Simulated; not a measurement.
Runs of the program on HgS. It takes space group P-6m2 (No. 187, hexagonal). The conventional cell has a = 3.646 Å, b = 3.646 Å, c = 5.865 Å, α = 90.00°, β = 90.00°, γ = 120.00°. Hg (site symmetry -6m2) has 6 S at 3.61 Å and 6 Hg at 3.65 Å as nearest neighbours. S (site symmetry -6m2) is surrounded by 6 Hg at 3.61 Å and 6 S at 3.65 Å. The cell was built by a generator and needn't be a form met in nature.

| task | level | cell | points for each segment of the path | gap on the mesh (eV) | pressure (GPa) | relaxed volume (Å³/atom) |
| --- | --- | --- | --- | --- | --- | --- |
| relaxation of cell and atoms | RPBE+D4 | relaxed | - | none | 0.0 | 21.12 |
| relaxation of cell and atoms | LDA | relaxed | - | none | 0.0 | 20.14 |
| relaxation of cell and atoms | RPBE+D3(BJ) | relaxed | - | none | 0.0 | (a) |
| band structure | LDA | as given | 14 | none | -9.2 | - |

Alike in all rows: potentials or basis built-in PAW; no spin polarisation; k mesh 8 × 8 × 5; cutoff (eV) 420; smearing fermi-dirac 0.05 eV.

Task: Estimate the missing entries.

Result: (a) 18.02.

Caveats: the PAW data sets come from PBE, with cores solved anew for the run's functional, which leaves a small shift of forces and pressure; the volume moved by over 15 % (some runs); the plane-wave basis is chosen anew once the cell has moved, so the energies of steps on either side of that aren't comparable (some runs); spin-orbit coupling is left out, which moves the levels of the heavy elements (some runs).

A k mesh can miss the band edges, and the runs leave out spin-orbit coupling on Hg.

A gap of «none» marks a metal or a gap under the smearing width.

Runs at the PBE level aren't shown here.

Wall time of the runs with 2 atoms in the input: LDA band structure, 2.1 s; LDA cell relaxation, 10 s; RPBE+D4 cell relaxation, 12 s; RPBE+D3(BJ) cell relaxation, 13 s. They ran on 2 threads of Intel Xeon 6975P-C (Granite Rapids). Launch command: `dft run input.yaml --threads 2 --pin off --max-ram 5632MiB --backend cpu --events-out ev --progress --plain --runs-dir out`. This isn't a like-for-like benchmark. The hosts were shared with other jobs. The program was a development build.
